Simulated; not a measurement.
**Structure search for Ca₃PbO**

Computed with DFT PBE, scalar-relativistic, plane waves, PAW. Settings: cutoff 420 eV, Γ-centred meshes spaced at most about 0.3 Å⁻¹, and about 0.25 Å⁻¹ or finer for metals (2π included), Gaussian smearing. No spin polarisation.

Energies over the elements count from the elements' standard structures at the same level (O₂ as a molecule), with no fitted energy shifts.

These are static total energies at zero pressure. The comparison covers the computed candidates alone. These runs have no spin–orbit coupling, which can matter for Pb.

Invented guesses and database cells were relaxed alike, and ends that match in structure were merged. ΔE counts from the first row. Coordination counts Ca or Pb atoms around O (for each partner element, those within 1.25 times its shortest distance or 1.15 times the sum of covalent radii, where it is the nearest in units of that sum or under 1.3; the shortest distance is added where it exceeds 1.18 times the sum of covalent radii). The ends were matched against large subsets of the Crystallography Open Database and the Materials Project, so a missing match doesn't prove that a structure is unreported.

| # | reached from | type and space group | atoms | Å³/atom | coordination | ΔE (meV/atom) | gap on mesh (eV) | in databases | checks |
| --- | --- | --- | --- | --- | --- | --- | --- | --- | --- |
| 1 | a cell as deposited in COD | antiperovskite, Pm-3m (No. 221) | 5 | 23.2 | O 6 | 0 | 0.00 | COD | no imaginary mode on a 2×2×2 q mesh |
| 2 | calcite type (R-3c) | R-3c (No. 167) | 10 | 34.9 | O 3 | 287 | 0.00 | no match | - |
| 3 | TlCdF3 type (P1), changed on relaxing | R3m (No. 160) | 5 | 46.4 | O 3 | 563 | 0.00 | no match | - |
| 4 | hexagonal perovskite (2H) type (P6_3/mmc) | P6_3/mmc (No. 194) | 10 | 33.8 | O 6 from 3.4 Å | 1544 | 0.00 | no match | - |

The lowest: Space group Pm-3m (No. 221), cubic, a = 4.874 Å. Ca has 2 O at 2.44 Å, 4 Pb at 3.45 Å and 8 Ca at 3.45 Å; around Pb lie 12 Ca at 3.45 Å; around O lie 6 Ca at 2.44 Å. Its energy over the elements is −1.55 eV/atom. It is a structure that the Crystallography Open Database (COD) lists.

Space group Pm-3m (No. 221). a = 4.874 Å, b = 4.874 Å, c = 4.874 Å, α = 90.00°, β = 90.00°, γ = 90.00°
| atom | site | symmetry | x | y | z |
| --- | --- | --- | --- | --- | --- |
| Ca | 3c | 4/mm.m | 0.5000 | 0.0000 | 0.5000 |
| Pb | 1a | m-3m | 0.0000 | 0.0000 | 0.0000 |
| O | 1b | m-3m | 0.5000 | 0.5000 | 0.5000 |

The second: Space group R-3c (No. 167), trigonal, a = 7.132 Å, c = 23.777 Å. Around Ca lie 1 O at 2.12 Å, 2 Pb at 3.20 Å and 2 Ca at 3.66 Å; Pb has 6 Ca at 3.20 Å; O has 3 Ca at 2.12 Å. Counting Ca or Pb atoms around O, the first has O 6 and the second has O 3. Cells relaxed within their symmetry can be saddle points.

```cif
data_structure
_symmetry_space_group_name_H-M 'P 1'
_symmetry_Int_Tables_number 1
_cell_length_a 8.9315
_cell_length_b 8.9315
_cell_length_c 8.9315
_cell_angle_alpha 47.064
_cell_angle_beta 47.064
_cell_angle_gamma 47.064
_cell_volume 349.13
loop_
_atom_site_label
_atom_site_type_symbol
_atom_site_fract_x
_atom_site_fract_y
_atom_site_fract_z
_atom_site_occupancy
Ca1 Ca 0.04660 0.45340 0.75000 1
Ca2 Ca 0.75000 0.04660 0.45340 1
Ca3 Ca 0.45340 0.75000 0.04660 1
Ca4 Ca 0.95340 0.54660 0.25000 1
Ca5 Ca 0.25000 0.95340 0.54660 1
Ca6 Ca 0.54660 0.25000 0.95340 1
Pb1 Pb 0.50000 0.50000 0.50000 1
Pb2 Pb 0.00000 0.00000 0.00000 1
O1 O 0.75000 0.75000 0.75000 1
O2 O 0.25000 0.25000 0.25000 1
```

Some candidate types were left out of the draw beforehand, so a known form may be missing.
